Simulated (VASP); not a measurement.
# BeSe (R3m) in VASP: further runs

Runs on BeSe. Level: PBEsol. Tasks: single point.

All numbers are computed with VASP 6.6.1; they aren't measurements. Logs are shortened: lines on timing, memory, paths and dates and some standing lists are left out, and cuts for length are marked.

## (1) The cell of the first run

The structure is trigonal, space group R3m (No. 160). Conventional cell: a = 3.636 Å, b = 3.636 Å, c = 8.794 Å, α = 90.00°, β = 90.00°, γ = 120.00°. Be (site symmetry 3m) is surrounded by 4 Se at 2.21 to 2.22 Å. Se (site symmetry 3m) is surrounded by 4 Be at 2.21 to 2.22 Å.

The cell comes from a database or a generator and needn't be the stable form of this composition.

## (2) Single point, PBEsol (strained cell)

Input file INCAR:

```
SYSTEM = BeSe
ALGO = Normal
EDIFF = 1E-7
ENCUT = 520
GGA = PS
ISIF = 2
ISMEAR = 0
LASPH = .True.
LCHARG = .False.
LREAL = .False.
LWAVE = .False.
NBANDS = 11
NELM = 100
PREC = Accurate
SIGMA = 0.02
```

Input file KPOINTS:

```
k-points
0
Gamma
  9 9 9
  0 0 0
```

Input file POSCAR:

```
BeSe
1.0
   -0.0213698912      2.5494280187      2.5494280187
    2.5494280187     -0.0213698912      2.5494280187
    2.5494280187      2.5494280187     -0.0213698912
Be Se
1 1
Direct
   -0.0005185792     -0.0005185792     -0.0005185792
    0.2505185792      0.2505185792      0.2505185792
```

Potentials or basis: VASP PAW PBE potentials, release 64 (Be, Se).

Launch:

```console
cat potpaw_PBE.64/Be/POTCAR potpaw_PBE.64/Se/POTCAR > POTCAR
mpirun -np 1 vasp_std > vasp.out
```

OUTCAR:

```text
SYSTEM = BeSe
   EDIFF = 1E-7
   ENCUT = 520
   GGA = PS
   ISIF = 2
   ISMEAR = 0
   LASPH = .True.
   LREAL = .False.
   NELM = 100
   PREC = Accurate

 ion  position               nearest neighbor table
   1  0.999  0.999  0.999-   2 2.21   2 2.22   2 2.22   2 2.22
   2  0.251  0.251  0.251-   1 2.21   1 2.22   1 2.22   1 2.22

  LATTYP: Found a trigonal (rhomboedric) cell.
 ALAT       =     3.6054990109
 COS(alpha) =     0.4916005000

  Lattice vectors:

 A1 = (  -0.0213698912,   2.5494280187,   2.5494280187)
 A2 = (   2.5494280187,  -0.0213698912,   2.5494280187)
 A3 = (   2.5494280187,   2.5494280187,  -0.0213698912)

Analysis of symmetry for initial positions (statically):
=====================================================================
 Subroutine PRICEL returns:
 Original cell was already a primitive cell.

 Routine SETGRP: Setting up the symmetry group for a
 trigonal (rhombohedral) supercell.

 Subroutine GETGRP returns: Found  6 space group operations
 (whereof  6 operations were pure point group operations)
 out of a pool of 12 trial point group operations.

The static configuration has the point symmetry C_3v.

Analysis of symmetry for dynamics (positions and initial velocities):
=====================================================================
 Subroutine PRICEL returns:
 Original cell was already a primitive cell.

 Routine SETGRP: Setting up the symmetry group for a
 trigonal (rhombohedral) supercell.

 Subroutine GETGRP returns: Found  6 space group operations
 (whereof  6 operations were pure point group operations)
 out of a pool of 12 trial point group operations.

The dynamic configuration has the point symmetry C_3v.

 Subroutine INISYM returns: Found  6 space group operations
 (whereof  6 operations are pure point group operations),
 and found     1 'primitive' translations

----------------------------------------------------------------------------------------

                                     Primitive cell

  volume of cell :      33.5571

  direct lattice vectors                    reciprocal lattice vectors
    -0.021369891  2.549428019  2.549428019    -0.193673575  0.195310715  0.195310715
     2.549428019 -0.021369891  2.549428019     0.195310715 -0.193673575  0.195310715
     2.549428019  2.549428019 -0.021369891     0.195310715  0.195310715 -0.193673575

  length of vectors
     3.605499011  3.605499011  3.605499011     0.337345527  0.337345527  0.337345527

  position of ions in fractional coordinates (direct lattice)
     0.999481421  0.999481421  0.999481421
     0.250518579  0.250518579  0.250518579

  ion indices of the primitive-cell ions
   primitive index   ion index
                 1           1
                 2           2

----------------------------------------------------------------------------------------

 KPOINTS: k-points

Automatic generation of k-mesh.
 Grid dimensions read from file:
 generate k-points for:    9    9    9

 Generating k-lattice:

  Cartesian coordinates                     Fractional coordinates (reciprocal lattice)
    -0.021519286  0.021701191  0.021701191     0.111111111  0.000000000  0.000000000
     0.021701191 -0.021519286  0.021701191     0.000000000  0.111111111  0.000000000
     0.021701191  0.021701191 -0.021519286     0.000000000  0.000000000  0.111111111

  Length of vectors
     0.037482836  0.037482836  0.037482836

  Shift w.r.t. Gamma in fractional coordinates (k-lattice)
     0.000000000  0.000000000  0.000000000

 Subroutine IBZKPT returns following result:
 ===========================================

 Found     85 irreducible k-points:

 Following reciprocal coordinates:
            Coordinates               Weight
  0.000000  0.000000  0.000000      1.000000
  0.111111  0.000000 -0.000000      6.000000
  0.222222 -0.000000 -0.000000      6.000000
  0.333333  0.000000  0.000000      6.000000
  0.444444 -0.000000 -0.000000      6.000000
  0.111111  0.111111 -0.000000      6.000000
[... 16 lines left out ...]
 -0.333333  0.333333  0.000000      6.000000
  0.444444  0.444444 -0.000000      6.000000
 [... further k-points ...]
   k-points           NKPTS =     85   k-points in BZ     NKDIM =     85   number of bands    NBANDS=     11
   number of dos      NEDOS =    301   number of ions     NIONS =      2
   total plane-waves  NPLWV =  21952
   dimension x,y,z NGX =    28 NGY =   28 NGZ =   28
   dimension x,y,z NGXF=    56 NGYF=   56 NGZF=   56
   ions per type =               1   1
   NGX,Y,Z   is equivalent  to a cutoff of  12.91, 12.91, 12.91 a.u.
   NGXF,Y,Z  is equivalent  to a cutoff of  25.82, 25.82, 25.82 a.u.
 SYSTEM =  BeSe
   PREC   = accura    normal or accurate (medium, high low for compatibility)
   ISTART =      0    job   : 0-new  1-cont  2-samecut
   ICHARG =      2    charge: 1-file 2-atom 10-const
   ISPIN  =      1    spin polarized calculation?
   LNONCOLLINEAR =      F non collinear calculations
   LSORBIT =      F    spin-orbit coupling
   LASPH  =      T    aspherical Exc in radial PAW
   ENCUT  =  520.0 eV  38.22 Ry    6.18 a.u.   6.70  6.70  6.70*2*pi/ulx,y,z
   NELM   =    100;   NELMIN=  2; NELMDL= -5     # of ELM steps
   EDIFF  = 0.1E-06   stopping-criterion for ELM
   LREAL  =      F    real-space projection
   EDIFFG = 0.1E-05   stopping-criterion for IOM
   NSW    =      0    number of steps for IOM
   IBRION =     -1    ionic relax: 0-MD 1-quasi-New 2-CG
   NFREE  =      0    steps in history (QN), initial steepest desc. (CG)
   ISIF   =      2    stress and relaxation
   ISYM   =      2    0-nonsym 1-usesym 2-fastsym
   POTIM  = 0.5000    time-step for ionic-motion
   TEBEG  =    0.0;   TEEND  =   0.0 temperature during run
   PSTRESS=    0.0 pullay stress
   NELECT =       8.0000    total number of electrons
   NUPDOWN=      -1.0000    fix difference up-down
   EMIN   =  10.00;   EMAX   =-10.00  energy-range for DOS
   EFERMI =   0.00;   METHOD = LEGACY
   ISMEAR =     0;   SIGMA  =   0.02  broadening in eV -4-tet -1-fermi 0-gaus
   EFERMI_NEDOS =   21; number of points for ismear=-14 and -15
   IALGO  =     38    algorithm
   IMIX   =      4    mixing-type and parameters
     AMIX     =   0.40;   BMIX     =  1.00
     AMIX_MAG =   1.60;   BMIX_MAG =  1.00
  volume/ion in A,a.u.               =      16.78       113.23
  Fermi-wavevector in a.u.,A,eV,Ry     =   1.015103  1.918266 14.019897  1.030433
  Thomas-Fermi vector in A             =   2.148369
   LORBIT       =      0    0 simple, 1 ext, 2 COOP (PROOUT), +10 PAW based schemes
   GGA     = PS    functional components
   LHFCALC =     F    Hartree Fock is set to
   AEXX    =    0.0000 exact exchange contribution
   IVDW    =     0    specifies the selected vdW correction
   LEPSILON=     F    determine dielectric tensor
   LRPA    =     F    only Hartree local field effects (RPA)
 non-spin polarized calculation
 Gauss-broadening in eV      SIGMA  =   0.02
  energy-cutoff  :      520.00
  volume of cell :       33.56
 maximum number of plane-waves:       915
   NGX = 13   NGY = 13   NGZ = 13

 number of electron       8.0000000 magnetization

 Free energy of the ion-electron system (eV)
  ---------------------------------------------------
  ext. energy  EPLUGINS =         0.00000000
  ---------------------------------------------------
  free energy    TOTEN  =        -9.44775862 eV

  energy without entropy =       -9.44775862  energy(sigma->0) =       -9.44775862

 E-fermi :   3.5611     XC(G=0):  -9.6440

 val. band max:        3.4845542158   @ k =   0.0000   0.0000   0.0000
 cond. band min:       5.9381507527   @ k =   0.4444   0.4444  -0.0000
 fundamental gap:      2.4535965369
 Fermi energy:         3.5610993956

 k-point     1 :       0.0000    0.0000    0.0000
  band No.  band energies     occupation
      1     -10.5048      2.00000
      2       3.3840      2.00000
      3       3.3840      2.00000
      4       3.4846      2.00000
      5       7.7231      0.00000
      6       8.3418      0.00000
      7       8.3418      0.00000
      8       8.5118      0.00000
      9      15.3831      0.00000
     10      15.9486      0.00000
     11      15.9486      0.00000

 k-point     2 :       0.1111    0.0000   -0.0000
  band No.  band energies     occupation
      1     -10.3808      2.00000
      2       2.2726      2.00000
      3       3.2135      2.00000
      4       3.2964      2.00000
      5       7.9479      0.00000
      6       8.6316      0.00000
      7       8.7682      0.00000
      8       9.2971      0.00000
      9      15.0598      0.00000
     10      15.1194      0.00000
     11      15.5126      0.00000

 k-point     3 :       0.2222   -0.0000   -0.0000
  band No.  band energies     occupation
      1     -10.0348      2.00000
      2       0.3686      2.00000
      3       2.8534      2.00000
      4       2.9213      2.00000
      5       7.9084      0.00000
      6       9.1626      0.00000
      7       9.2697      0.00000
      8      11.2749      0.00000
      9      14.5139      0.00000
     10      14.6548      0.00000
     11      15.4171      0.00000

 k-point     4 :       0.3333    0.0000    0.0000
  band No.  band energies     occupation
      1      -9.5638      2.00000
      2      -1.2972      2.00000
      3       2.5243      2.00000
      4       2.5783      2.00000
      5       7.8210      0.00000
      6       9.3773      0.00000
      7       9.4576      0.00000
      8      12.8097      0.00000
      9      15.2364      0.00000
     10      15.3759      0.00000
     11      15.5550      0.00000
[... 239 lines left out ...]
 k-point    22 :      -0.4444    0.3333    0.0000
  band No.  band energies     occupation
      1      -8.7073      2.00000
      2      -1.4737      2.00000
      3      -0.3506      2.00000
      4       1.1464      2.00000
      5       7.0088      0.00000
      6       9.6232      0.00000
      7      13.0334      0.00000
      8      13.2414      0.00000
      9      15.5057      0.00000
     10      17.1825      0.00000
     11      19.0934      0.00000

 k-point    23 :      -0.3333    0.3333    0.0000
  band No.  band energies     occupation
      1      -8.7565      2.00000
      2      -1.3028      2.00000
      3      -0.7909      2.00000
      4       1.5062      2.00000
      5       7.5284      0.00000
      6      11.7847      0.00000
      7      12.1745      0.00000
      8      12.7637      0.00000
      9      13.3935      0.00000
     10      15.3481      0.00000
     11      19.7986      0.00000

 k-point    24 :       0.4444    0.4444   -0.0000
  band No.  band energies     occupation
      1      -8.7191      2.00000
      2      -1.6293      2.00000
      3       0.6914      2.00000
      4       0.7988      2.00000
      5       5.9382      0.00000
      6       7.6057      0.00000
      7      14.8230      0.00000
      8      14.8684      0.00000
      9      17.4235      0.00000
     10      18.6460      0.00000
     11      19.7801      0.00000

 [... further k-points ...]
[... 5 lines left out ...]
  --------------------------------------------------------------------------------------
  -------------------------------------------------------------------------------------
  Total        0.1509944      0.1509944      0.1509944      0.1191221      0.1191221      0.1191221
  in kB        7.2091955      7.2091955      7.2091955      5.6874603      5.6874603      5.6874603
  external PRESSURE =       7.2091955 kB  Pullay stress =       0.0000000 kB

 VOLUME and BASIS-vectors are now :
 -----------------------------------------------------------------------------
  energy-cutoff  :      520.00
  volume of cell :       33.56
      direct lattice vectors                 reciprocal lattice vectors
    -0.021369891  2.549428019  2.549428019    -0.193673575  0.195310715  0.195310715
     2.549428019 -0.021369891  2.549428019     0.195310715 -0.193673575  0.195310715
     2.549428019  2.549428019 -0.021369891     0.195310715  0.195310715 -0.193673575

 POSITION                                       TOTAL-FORCE (eV/Angst)
 -----------------------------------------------------------------------------------
      5.07485      5.07485      5.07485        -0.001081     -0.001081     -0.001081
      1.27200      1.27200      1.27200         0.001081      0.001081      0.001081
 -----------------------------------------------------------------------------------
    total drift:                               -0.000056     -0.000056     -0.000056

  FREE ENERGIE OF THE ION-ELECTRON SYSTEM (eV)
  ---------------------------------------------------
  free  energy   TOTEN  =        -9.4477586227 eV

  energy  without entropy=       -9.4477586227  energy(sigma->0) =       -9.44775862
```

Run time: 26 s. Hardware: 1 thread of Intel Xeon Platinum 8488C (Sapphire Rapids), shared host; peak memory 0.17 GiB.

What came out:

```yaml
Free_energy: -9.4478 eV
Pressure: 0.7 GPa
Band_gap_on_the_k_mesh: 2.45 eV, indirect (least direct gap 4.24 eV)
```

Caveat: the PAW data sets were made with another functional, which shifts forces and pressure a little; an odd mesh through Γ misses points on the zone boundary, where band edges often lie.

## (3) Single point, PBEsol (strained cell)

Input file INCAR:

```
SYSTEM = BeSe
PREC     = Accurate       ! precision mode
ENCUT    = 520            ! plane-wave cutoff, eV
EDIFF    = 1E-6           ! SCF threshold, eV
ISMEAR   = 0              ! smearing method
SIGMA    = 0.02           ! smearing width, eV
LREAL    = .False.        ! projectors in reciprocal space
LASPH    = .True.         ! aspherical terms in the spheres
NELM     = 100            ! most SCF steps
ALGO     = Fast           ! electronic algorithm
ISIF     = 2              ! what is computed and relaxed
LWAVE    = .False.        ! write WAVECAR
LCHARG   = .False.        ! write CHGCAR
GGA      = PS             ! functional
NBANDS   = 11             ! bands
```

Input file KPOINTS:

```
Automatic mesh
0
Gamma
  9 9 9
  0 0 0
```

Input file POSCAR:

```
BeSe
1.0
   -0.0195967974      2.5485414718      2.5485414718
    2.5485414718     -0.0195967974      2.5485414718
    2.5485414718      2.5485414718     -0.0195967974
Be Se
1 1
Direct
   -0.0004952789     -0.0004952789     -0.0004952789
    0.2504952789      0.2504952789      0.2504952789
```

Potentials or basis: VASP PAW PBE potentials, release 64 (Be, Se).

Launch:

```console
cat potpaw_PBE.64/Be/POTCAR potpaw_PBE.64/Se/POTCAR > POTCAR
mpirun -np 1 vasp_std > vasp.out
```

Wall time 29 s (1 thread of Intel Xeon Platinum 8488C (Sapphire Rapids), shared host); peak memory 0.17 GiB.

It converged, with:

- Free energy: -9.4476 eV
- Pressure: 0.9 GPa
- Band gap on the k mesh: 2.45 eV, indirect (least direct gap 4.26 eV)

Stress tensor (GPa, compression positive):
```
0.89 0.52 0.52
0.52 0.89 0.52
0.52 0.52 0.89
```

Levels at points of the mesh, in eV from the valence-band top:
| k point | band 1 | band 2 | band 3 | band 4 | band 5 | band 6 | band 7 | band 8 | band 9 |
| --- | --- | --- | --- | --- | --- | --- | --- | --- | --- |
| (0.00, 0.00, 0.00) | -14.00 | -0.09 | -0.09 | 0.00 | 4.26 | 4.86 | 4.86 | 5.02 | 11.91 |

Caveat: the PAW data sets were made with another functional, which shifts forces and pressure a little; an odd mesh through Γ misses points on the zone boundary, where band edges often lie.
